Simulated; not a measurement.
## HfNbTe4: competing structures

Theory: DFT PBE, scalar-relativistic, plane waves, PAW. Settings: cutoff 420 eV, Γ-centred meshes spaced at most about 0.3 Å⁻¹, and about 0.25 Å⁻¹ or finer for metals (2π included), Gaussian smearing. Spin is collinear in cells that carry moments; the others ran without spin or lost their moments.

The zero of energy is the elements' standard structures at the same level; no fitted shifts are applied.

These are static total energies at zero pressure. The comparison covers the computed candidates alone. Weakly bound directions are ill-defined at this level, which has no dispersion term (P-3m1 at 30.2 Å³/atom), and this can change margins and order among such cells. These runs have no spin–orbit coupling, which can matter for Hf and Te. The reference form of Te is held partly by dispersion forces, which this level lacks. The magnetic state reached may not be the lowest.

Invented guesses were relaxed alike, and ends that match in structure, energy and magnetic state were merged. ΔE counts from the first row. Coordination counts Te atoms around Hf and Nb (those within 1.25 times the shortest such distance or 1.15 times the sum of covalent radii; a plus sign parts nearer from farther groups; the shortest distance is added where it is long for a bond). The ends were matched against large subsets of the Crystallography Open Database and the Materials Project, so a missing match doesn't prove that a structure is unreported.

```
#          reached from  type and space group  atoms  Å³/atom             coordination  ΔE (meV/atom)  gap on mesh (eV)           moments  in databases
1  SrCaSi4 type (P-3m1)       P-3m1 (No. 164)      6     30.2               Hf 6, Nb 6              0              0.00              none      no match
2  BaSrI4 type (P4/mmm)      P4/mmm (No. 123)      6     28.6               Hf 8, Nb 8            362              0.00  parallel, 1.4 μB      no match
3           random cell       P-3m1 (No. 164)      6     38.9               Hf 2, Nb 8            984              0.00              none      no match
4  RbFeF4 type (P4/mmm)      P4/mmm (No. 123)      6     38.9  Hf 8 from 3.9 Å, Nb 4+2           1374              0.00              none      no match
5   YMgNi4 type (F-43m)       F-43m (No. 216)      6     26.5  Hf 12, Nb 12 from 3.6 Å           1650              0.00  parallel, 1.3 μB      no match
```

The lowest: Space group P-3m1 (No. 164), trigonal, a = 3.822 Å, c = 14.316 Å. Hf has 6 Te at 2.87 Å; Nb has 6 Te at 2.84 Å; Te on its first site has 3 Hf at 2.87 Å; Te on its second site has 3 Nb at 2.84 Å. Its energy over the elements is −0.60 eV/atom. It lies below the elements, which doesn't yet make it stable against other compounds or structures. An observed structure of this formula, if there is one, may be missing.

```
CELL_PARAMETERS angstrom
3.82223 0.00000 0.00000
-1.91112 3.31015 0.00000
0.00000 0.00000 14.31608
ATOMIC_POSITIONS crystal
Hf 0.00000 0.00000 0.50000
Nb 0.00000 0.00000 0.00000
Te 0.66667 0.33333 0.62866
Te 0.66667 0.33333 0.12454
Te 0.33333 0.66667 0.87546
Te 0.33333 0.66667 0.37134
```

The second: Space group P4/mmm (No. 123), tetragonal, a = 4.958 Å, c = 6.990 Å. Hf is surrounded by 8 Te at 3.05 Å; around Nb lie 8 Te at 3.01 Å; Te is surrounded by 2 Nb at 3.01 Å, 2 Hf at 3.05 Å and 6 Te at 3.42–3.57 Å. Counting Te atoms around Hf and Nb, the first has Hf 6, Nb 6 and the second has Hf 8, Nb 8. Cells relaxed within their symmetry can be saddle points.

```
Hf Nb Te
1.0
     4.95816    0.00000    0.00000
     0.00000    4.95816    0.00000
     0.00000    0.00000    6.99042
Hf Nb Te
1 1 4
Direct
  0.00000 0.00000 0.50000
  0.50000 0.50000 0.00000
  0.00000 0.50000 0.24486
  0.50000 0.00000 0.24486
  0.00000 0.50000 0.75514
  0.50000 0.00000 0.75514
```

Some types were kept out of the candidates beforehand, so the set may lack a known form.
